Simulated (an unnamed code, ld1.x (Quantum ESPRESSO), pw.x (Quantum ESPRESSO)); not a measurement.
Equation-of-state test of one TM potential (Hf (Z = 72))

```
Element                 : hafnium
Generator               : ld1.x (Quantum ESPRESSO) 7.5
Type                    : norm-conserving Troullier–Martins (Kleinman–Bylander form)
Functional              : PBEsol
Relativity              : scalar-relativistic
Frozen core             : [Xe] 4f14
Valence charge          : 4
Reference configuration : 5d2 6s1.75 6p0 (charge +0.25)
Partial waves           : 6p (bound, empty): rc 2.80 bohr; 5d (bound): rc 2.35 bohr; 6s (bound): rc 2.30 bohr
Local potential         : the s channel
Core correction         : Bessel-smoothed model core, default radius (core density twice the valence density)
```

Atomic tests: cutoffs needed: 25 Ry and 30 Ry (the cutoffs (Ry, on a coarse ladder) from which the occupation-weighted sum of valence levels, in a spherical-Bessel basis at the reference potential, stays within 10 and 1 mRy of its value at 400 Ry); ghost test: no extra level below or beside the all-electron valence levels (p, d, s, f tested) (spherical-Bessel basis up to 400 Ry, 20 bohr box); largest excitation error: -322 meV (all-electron minus pseudo) for 5d1 6s0 6p0, out of 7 test configurations.

Crystal test: fcc Hf in pw.x 7.5, no spin, 13³ k-points, Fermi–Dirac smearing 0.01 Ry, cutoffs 50/200 Ry. The reference is all-electron LAPW (unnamed code) with the same functional, mesh and smearing; V0 and B0 come from Birch–Murnaghan fits to the pressures at five volumes. Errors are pseudo minus all-electron; Δ is the rms difference of the E(V) curves that follow from these fits, minima aligned, over ±6 % about the mean V0. Mesh and smearing are coarse, so the numbers serve the comparison and aren't converged zero-temperature values; the lattice is a test structure that the element need not adopt.

| V (Å³/atom) | P all-electron (GPa) | P pseudo (GPa) |
| --- | --- | --- |
| 20.541 | 6.17 | 8.47 |
| 21.081 | 2.98 | 4.91 |
| 21.622 | 0.13 | 1.72 |
| 22.163 | -2.43 | -1.13 |
| 22.703 | -4.73 | -3.69 |

All-electron: a0 = 4.424 Å (V0 = 21.65 Å³/atom), B0 = 107.7 GPa.

Pseudopotential: mean pressure error (GPa): +1.63; a0 (Å): 4.444; a0 error (%): +0.45; B0 error (%): +6.5; Δ (meV/atom): 7.3. This is a poor potential for the solid.

Problem. At the middle volume, how do free energy and pressure move when the wave cutoff is lowered (ecutrho kept at four times it)?

Solution.

```tsv
cutoff (Ry)	shift of F (meV/atom)	shift of P (GPa)
22	+116.9	-3.92
30	+9.3	-0.11
40	+3.7	-0.04
```

Input at the middle volume:

```
&control
  calculation='scf', prefix='x', pseudo_dir='./', outdir='./tmp', tstress=.true., disk_io='none'
/
&system
  ibrav=0, nat=1, ntyp=1, ecutwfc=50, ecutrho=200, nbnd=9,
  occupations='smearing', smearing='fd', degauss=0.01
/
&electrons
  conv_thr=1e-09, mixing_beta=0.4, electron_maxstep=70
/
ATOMIC_SPECIES
Hf 1.0 Hf.UPF
CELL_PARAMETERS angstrom
  0.00000000 2.21116910 2.21116910
  2.21116910 0.00000000 2.21116910
  2.21116910 2.21116910 0.00000000
ATOMIC_POSITIONS crystal
Hf 0.0000 0.0000 0.0000
K_POINTS automatic
13 13 13 0 0 0
```

```bash
pw.x < Hf.scf.in > Hf.scf.out
```

Lines of the output:

```
Message from routine setup:
     using ibrav=0 with symmetry is DISCOURAGED, use correct ibrav instead
     lattice parameter (alat)  =       5.9093  a.u.
     unit-cell volume          =     145.9125 (a.u.)^3
     number of electrons       =         4.00
     number of Kohn-Sham states=            9
     kinetic-energy cutoff     =      50.0000  Ry
     charge density cutoff     =     200.0000  Ry
     scf convergence threshold =      1.0E-09
     Exchange-correlation= PBESOL
     number of k points=    84  Fermi-Dirac smearing, width (Ry)=  0.0100
     iteration #  1     ecut=    50.00 Ry     beta= 0.40
     total energy              =     -22.25460792 Ry
     estimated scf accuracy    <       0.02498572 Ry
     iteration #  2     ecut=    50.00 Ry     beta= 0.40
     total energy              =     -22.25205119 Ry
     estimated scf accuracy    <       0.00600588 Ry
     iteration #  3     ecut=    50.00 Ry     beta= 0.40
     total energy              =     -22.25285954 Ry
     estimated scf accuracy    <       0.00004568 Ry
     iteration #  4     ecut=    50.00 Ry     beta= 0.40
     c_bands:  1 eigenvalues not converged
     total energy              =     -22.25287470 Ry
     estimated scf accuracy    <       0.00001571 Ry
     iteration #  5     ecut=    50.00 Ry     beta= 0.40
     total energy              =     -22.25287710 Ry
     estimated scf accuracy    <       0.00000096 Ry
     iteration #  6     ecut=    50.00 Ry     beta= 0.40
     total energy              =     -22.25287729 Ry
     estimated scf accuracy    <       0.00000001 Ry
     iteration #  7     ecut=    50.00 Ry     beta= 0.40
     the Fermi energy is     9.0167 ev
!    total energy              =     -22.25287729 Ry
     estimated scf accuracy    <          7.2E-11 Ry
     smearing contrib. (-TS)   =      -0.00624951 Ry
     The total energy is F=E-TS. E is the sum of the following terms:
     one-electron contribution =       5.62046727 Ry
     hartree contribution      =       0.00857279 Ry
     xc contribution           =     -19.09767054 Ry
     ewald contribution        =      -8.77799729 Ry
     convergence has been achieved in   7 iterations
          total   stress  (Ry/bohr**3)                   (kbar)     P=       17.23
     Message from routine punch:
     Nothing written, as per user request (disk_io='none')
```

The run at the middle volume (84 k-points, 7 iterations) took about 9.4 s on one core of a shared host (Neoverse-V1, 32 threads, 247 GiB, load 24).
